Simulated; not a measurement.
Structure relaxation of OsI3

Method: DFT PBE, scalar-relativistic, plane waves, PAW. Cutoff 420 eV, Γ-centred k mesh, Gaussian smearing, collinear spin, first started from parallel moments.

A relaxed cell is given with its space group left out.

```xyz
4
Lattice="5.3929 0.0000 0.0000 -2.6965 4.6704 0.0000 0.0000 0.0000 5.3398" Properties=species:S:1:pos:R:3 pbc="T T T"
Os    0.0000    0.0000    0.0000
I     0.0000    0.0000    2.6699
I     0.0000    3.1136    0.0000
I     2.6965    1.5568    0.0000
```

The zero of energy is the elements' standard structures at the same level; no fitted shifts are applied.

Question: What space group does it have?

Answer: P6/mmm (No. 191). Conventional cell: a = 5.393 Å, c = 5.340 Å. Os is coordinated by 2 I at 2.67 Å and 6 I at 3.11 Å; I on Wyckoff site b (1 atom of the primitive cell) has 2 Os at 2.67 Å; around I on Wyckoff site c (2 atoms of the primitive cell) lie 3 Os at 3.11 Å and 3 I at 3.11 Å.

Question: How far does it lie from the elements in energy?

Answer: 0.90 eV/atom.

Question: Is it a metal?

Answer: Yes, bands cross the Fermi level on the 12×12×10 mesh.

Question: What net moment does it keep?

Answer: 0.40 μB per atom, with site moments up to 1.14 μB.

The final run used a 12×12×10 mesh on its 4-atom cell and 0.10 eV smearing. For metals, differences of a few meV/atom aren't resolved. Spin–orbit coupling is left out. The cell came from a trial start, so OsI3 may not exist in this structure.

Cost: 3 runs of about 6.8 core-minutes in all, on Intel Xeon 6975P-C (Granite Rapids) (shared hosts).